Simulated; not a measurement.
The cell is BaO in the CsCl-type structure; cell and atoms were relaxed with r2SCAN. Ba is surrounded by 8 O at 2.87 Å; O is surrounded by 8 Ba at 2.87 Å.

Space group Pm-3m (No. 221). a = 3.319 Å, b = 3.319 Å, c = 3.319 Å, α = 90.00°, β = 90.00°, γ = 90.00°
```csv
atom,site,symmetry,x,y,z
Ba,1a,m-3m,0.0000,0.0000,0.0000
O,1b,m-3m,0.5000,0.5000,0.5000
```

3 runs of a PAW code on this cell differ in the functional (and in the settings that go with it). Levels are in eV from each run's valence top; v1 is the last filled band, c1 the first empty one.

Run A, mean stress -0.8 GPa (compression positive):

| point | v4 | v3 | v2 | v1 | c1 | c2 |
| --- | --- | --- | --- | --- | --- | --- |
| Γ | -11.01 | 0.00 | 0.00 | 0.00 | 3.17 | 3.17 |
| X | -10.60 | -2.32 | -0.80 | -0.80 | 4.29 | 8.32 |
| M | -10.31 | -0.66 | -0.66 | -0.29 | 4.76 | 5.28 |

Run B, mean stress -0.8 GPa (compression positive):

| point | v4 | v3 | v2 | v1 | c1 | c2 |
| --- | --- | --- | --- | --- | --- | --- |
| Γ | -11.02 | 0.00 | 0.00 | 0.00 | 3.91 | 3.91 |
| X | -10.61 | -2.35 | -0.82 | -0.82 | 5.04 | 9.09 |
| M | -10.31 | -0.67 | -0.67 | -0.28 | 5.49 | 6.02 |

Run C, mean stress -6.2 GPa (compression positive):

| point | v4 | v3 | v2 | v1 | c1 | c2 |
| --- | --- | --- | --- | --- | --- | --- |
| Γ | -10.47 | 0.00 | 0.00 | 0.00 | 1.78 | 1.78 |
| X | -10.08 | -2.24 | -0.76 | -0.76 | 2.84 | 6.63 |
| M | -9.80 | -0.62 | -0.62 | -0.28 | 3.39 | 3.77 |

**Question.** Match the runs to LDA, HSE06, PBE0.

**Answer.** A is HSE06, B is PBE0, C is LDA. In order of the gap: LDA 1.78, HSE06 3.17, PBE0 3.91 eV.

Note: simulated data, non-magnetic, for a generated structure that need not be the stable one.

Spin-orbit coupling is left out.

The stress of a hybrid is loosely converged in these runs.

The meshes of the hybrids are coarse, so their gaps aren't converged to the digits shown.

Wall times with 2 atoms in the input: PBE band structure, 4.6 s; LDA single point, 6.5 s; PBE relaxation, 20 s; r2SCAN relaxation, 24 s; HSE06 single point, 2.5 min; PBE0 single point, 4.3 min. They ran on 2 threads (processor not recorded). Launch command: `dft run input.yaml --threads 2 --pin off --max-ram 2211MiB --backend cpu --events-out ev --progress --plain --runs-dir out`. Each time covers all that its run computed. The program was a development build.
